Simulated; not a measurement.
The calculation used DFT PBE, scalar-relativistic, plane waves, PAW, and for the lanthanide a 4f-in-core norm-conserving potential. All cells share a 660 eV cutoff and Γ-centred k meshes spaced at most about 0.3 Å⁻¹ (about 0.25 or finer for metals, 2π included). No spin polarisation.

Each guess is relaxed in cell and atoms at zero pressure, on a coarse mesh first where it starts far from rest and then on a converged one. The steps can't lower the symmetry of the start, but it can rise. Energies are static (0 K, no zero-point motion).

Two unrelaxed guesses for Pr2F3:

Guess 1.

```
CELL_PARAMETERS angstrom
3.99758 0.00000 0.00000
-1.99879 3.46201 0.00000
0.00000 0.00000 6.25581
ATOMIC_POSITIONS crystal
Pr 0.66667 0.33333 0.75214
Pr 0.33333 0.66667 0.24786
F 0.66667 0.33333 0.35484
F 0.33333 0.66667 0.64516
F 0.00000 0.00000 0.00000
```

Guess 2.

```
CELL_PARAMETERS angstrom
4.78525 0.00000 0.00000
0.00000 4.78525 0.00000
0.00000 0.00000 4.78525
ATOMIC_POSITIONS crystal
Pr 0.50000 0.50000 0.50000
Pr 0.00000 0.00000 0.00000
F 0.50000 0.00000 0.00000
F 0.00000 0.50000 0.00000
F 0.00000 0.00000 0.50000
```

**Question.** Where do they end, and which end is lower?

**Answer.** Guess 1 ends lower, by 0.36 eV/atom. Guess 1: P-3m1 at 17.3 Å³/atom → P-3m1 (La2O3 (A sesquioxide) type) at 17.5 Å³/atom; Guess 2: Pm-3m at 21.9 Å³/atom → Pm-3m at 22.0 Å³/atom. Counting F atoms around Pr (those within 1.25 times the shortest such distance or 1.15 times the sum of covalent radii, 1.27 where that leaves under three; the shortest distance is added where it exceeds 1.18 times the sum of covalent radii; a slash parts the counts of unlike sites), the end of guess 1 has Pr 7 and the end of guess 2 has Pr 6/12 from 3.4 Å. End of guess 1. Conventional cell: a = 3.819 Å, c = 6.927 Å. Pr is surrounded by 7 F at 2.54–2.69 Å; F on a site of symmetry 3m has 4 Pr at 2.54–2.69 Å and 3 F at 2.63 Å; around F on a site of symmetry -3m lie 6 Pr at 2.66 Å. End of guess 2. Conventional cell: a = 4.788 Å. Around Pr on its first site lie 12 F at 3.39 Å; Pr on its second site is surrounded by 6 F at 2.39 Å; around F lie 2 Pr at 2.39 Å, 4 Pr at 3.39 Å and 8 F at 3.39 Å.

Ends held by symmetry can be saddle points. Neither end is the lowest form computed: that has space group P-4m2 (No. 115) and lies 105 meV/atom below the better end. In P-3m1, Pm-3m an odd number of valence electrons (the lanthanide is held trivalent, its 4f shell in the core) allows no gap without spin; another valence of the lanthanide, a larger cell or a magnetic state could open one. A magnetic state wasn't ruled out in cells without spin, among them P-3m1, Pm-3m. Some structure types and database cells were kept out of the candidates from the start, so a known form may be missing.

The lanthanide is trivalent by construction, without f bands, f moments or other valences.
